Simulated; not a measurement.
A free-standing MoSi2N4-type monolayer of WSi2P4 at its r2SCAN geometry, run in a plane-wave code at 2 levels of theory. These are computed values for a spin-unpolarised cell that may be hypothetical; none is a measurement.

The HSE06 input:
```yaml
crystal:
  lattice:
    - [3.4685014806, 0.0, 0.0]
    - [-1.7342507403, 3.0038103953, 0.0]
    - [0.0, 0.0, 42.5366738544]
  atoms:
    - { symbol: W, position: [0.0, 0.0, 0.3056186303] }
    - { symbol: P, position: [0.3333333333, 0.6666666667, 0.3387852371] }
    - { symbol: P, position: [0.3333333333, 0.6666666667, 0.2724520235] }
    - { symbol: Si, position: [0.3333333333, 0.6666666667, 0.3912184318] }
    - { symbol: Si, position: [0.3333333333, 0.6666666667, 0.2200188289] }
    - { symbol: P, position: [0.6666666667, 0.3333333333, 0.4147328408] }
    - { symbol: P, position: [0.6666666667, 0.3333333333, 0.1965044199] }
  periodic: [true, true, false]
kpoints:
  mp_grid: { grid: [6, 6, 1] }
  band_path:
    path: [[0.0, 0.0, 0.0], [0.5, 0.0, 0.0], [0.3333333333, 0.3333333333, 0.0]]
    npoints: 1
hamiltonian:
  xc: hse06
scf:
  occupations: { method: fixed }
  n_extra_bands: 5
output:
  forces: true
  stress: true
  eigenvalues: true
```

Main results, then, where recorded, the levels near the gap in eV from the Fermi energy (columns number the bands from 0), one row a point of the path (Γ, M, K):
```
Crystal: 7 atoms, lattice volume = 443.178 Å³
Symmetry: 12 space group operations
Space group: P-6m2 (ITA 187)
```
```
Basis set: ecut = 420 eV, 8645 PW (Γ)
k-points: 7 of 36 (time reversal used)
Exchange kernel: α = 0.2500, screened, ω = 0.2079 Å⁻¹, Wigner–Seitz truncation, v(0) = 1045.9546 eV·Å³, q-mesh 6×6×1
hybrid outer 1: dexx = +1.739e-2 eV, tail = 2.06e-5 eV
hybrid outer 2: dexx = +1.639e-6 eV, tail = 7.26e-9 eV, Δε = 1.75e-3 eV, ΔF = 2.13e-3 eV/Å
hybrid SCF converged: 2 outer / 13 inner (+7 warm-up)
Free energy (F): -14684.872256 eV
Fermi energy:    -5.328913 eV
--- Forces (eV/Å), atoms counted from 1 ---
  atom   1  W       0.00000      0.00000      0.00000
  atom   2  P       0.00000      0.00000    -0.06074
  atom   3  P       0.00000      0.00000      0.06074
  atom   4  Si      0.00000      0.00000    -0.01368
  atom   5  Si      0.00000      0.00000      0.01368
  atom   6  P       0.00000      0.00000    -0.03359
  atom   7  P       0.00000      0.00000      0.03359
--- 2D stress c σ (N/m, compression-positive) ---
       -1.539029       0.000000       0.000000
        0.000000      -1.539029       0.000000
        0.000000       0.000000       0.000000
  P = ½ c Tr σ = -1.5390 N/m
```
```tsv
band_16	band_17	band_18	band_19	band_20	band_21	band_22	band_23
-1.614	-1.614	-1.524	-1.524	-0.495	3.119	3.119	3.183
-3.184	-2.970	-1.762	-1.444	-1.429	1.613	1.706	2.057
-4.076	-2.801	-2.417	-2.340	0.000	0.787	2.116	2.762
```

With HSE06 the gap is 0.79 eV and direct, at K.

**Question.** In the first input these blocks are replaced (the band path and keys that only write files left aside):
```yaml
hamiltonian:
  xc: pbe0
```
What comes out?

**Answer.**
```
Basis set: ecut = 420 eV, 8645 PW (Γ)
k-points: 7 of 36 (time reversal used)
hybrid outer 1: dexx = +3.007e-2 eV, tail = 1.70e-5 eV
hybrid outer 2: dexx = +8.084e-7 eV, tail = 9.68e-9 eV, Δε = 3.46e-3 eV, ΔF = 1.72e-3 eV/Å
hybrid SCF converged: 2 outer / 16 inner (+7 warm-up)
Free energy (F): -14683.455984 eV
Fermi energy:    -5.624848 eV
--- Forces (eV/Å), atoms counted from 1 ---
  atom   1  W       0.00000      0.00000      0.00000
  atom   2  P       0.00000      0.00000    -0.04243
  atom   3  P       0.00000      0.00000      0.04243
  atom   4  Si      0.00000      0.00000    -0.00656
  atom   5  Si      0.00000      0.00000      0.00656
  atom   6  P       0.00000      0.00000    -0.05358
  atom   7  P       0.00000      0.00000      0.05358
--- 2D stress c σ (N/m, compression-positive) ---
       -1.723026       0.000000       0.000000
        0.000000      -1.723026       0.000000
        0.000000       0.000000       0.000000
  P = ½ c Tr σ = -1.7230 N/m
```
```tsv
band_16	band_17	band_18	band_19	band_20	band_21	band_22	band_23
-1.674	-1.674	-1.580	-1.580	-0.548	3.759	3.759	3.822
-3.272	-3.070	-1.832	-1.508	-1.496	2.246	2.341	2.691
-4.167	-2.892	-2.502	-2.422	0.000	1.362	2.753	3.405
```
The PBE0 gap is direct at K: 1.36 eV. The mean in-plane stress at these positions is -1.7 N/m, compression counted positive. (The program warns that its thresholds are loose for a hybrid's stress.)

Totals of different functionals can't be compared.

Spin-orbit coupling is left out, which matters wherever the heavy atoms make up the band edges.

The meshes of the hybrids are coarse, so their gaps aren't converged to the digits shown.

Wall time of the runs with 7 atoms in the input: PBE band structure, 4.2 s; PBE relaxation, 17 s; r2SCAN relaxation, 26 s; HSE06 single point, 84 s; PBE0 single point, 84 s. They ran on 4 threads of AMD EPYC 9R45 (Zen 5). Launch command: `dft run input.yaml --threads 4 --pin off --max-ram 5529MiB --backend cpu --events-out ev --progress --plain --runs-dir out`. The times give a sense of scale, and aren't a controlled comparison. The hosts were shared, and the program was a development build.
